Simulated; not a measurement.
Level of theory: DFT PBE, scalar-relativistic, plane waves, PAW. All cells share a 420 eV cutoff and Γ-centred k meshes spaced about 0.3 Å⁻¹ or finer (0.25 for metals, 2π included). Collinear spin where magnetic atoms keep a moment.

These are static total energies at zero pressure.

Compare these two cells of Fe₃PbO₄, each relaxed at this level.

A. (ferromagnetic moments up to 1.8 μB) Space group P6/mmm (No. 191), hexagonal, a = 5.056 Å, c = 5.111 Å. Around Fe lie 4 O at 1.89 Å, 4 Fe at 2.53 Å and 4 Pb at 3.59 Å; Pb is surrounded by 12 O at 3.22 Å and 12 Fe at 3.59 Å; around O lie 3 Fe at 1.89 Å, 1 O at 2.39 Å, 1 O at 2.72 Å, 3 O at 2.92 Å and 3 Pb at 3.22 Å.

B. (ferromagnetic moments up to 3.4 μB) Space group P4/mmm (No. 123), tetragonal, a = 3.821 Å, c = 6.688 Å. Fe on a site of symmetry 4/mmm is surrounded by 8 O at 2.37 Å; around Fe on a site of symmetry 4mm lie 4 O at 1.92 Å; around Pb lie 8 O at 2.73 Å; O is surrounded by 2 Fe at 1.92 Å, 2 Fe at 2.37 Å, 5 O at 2.70–2.80 Å and 2 Pb at 2.73 Å.

Problem. Which is lower in energy, and by how much?

Solution. B is lower, by 95 meV/atom. A has space group P6/mmm (No. 191), 14.1 Å³/atom and no gap on its mesh; B has space group P4/mmm (No. 123), 12.2 Å³/atom and no gap. Counting O atoms around Fe and Pb (those within 1.25 times the shortest such distance or 1.15 times the sum of covalent radii, 1.27 where that leaves under three; the shortest distance is added where it exceeds 1.18 times the sum of covalent radii; a slash parts the counts of unlike sites), A has Fe 4, Pb 12 from 3.2 Å and B has Fe 4/8 from 2.4 Å, Pb 8 from 2.7 Å. The denser one is the lower, and pressure would at first widen the difference. Both come from trial cells of a structure search.

These runs have no spin–orbit coupling, which can matter for Pb. No Hubbard U is applied to the open shell of Fe. The magnetic state reached may not be the lowest. In such compounds a missing gap is often an artefact of a semilocal functional without U, since the open shell pins the Fermi level. B has imaginary phonons (to 165i cm⁻¹), so it is a saddle point at this level. Other cells relaxed within their symmetry can be saddle points. Some structure types and database cells were kept out of the candidates from the start, so a known form may be missing.

Wall-clock times, where recorded: PBE cell relaxation (2 runs, 8 atoms), 2 to 4.4 min each on one thread; PBE phonon run, 15 min on 3 threads. They ran on Intel Xeon 6975P-C (Granite Rapids). Launch command of the longest: `dft run input.yaml --threads 3 --pin off --max-ram 7680MiB --backend cpu --events-out ev --progress --plain --runs-dir out`. Each time covers all that its run computed. The hosts were shared, so the times are rough. The program was a development build.
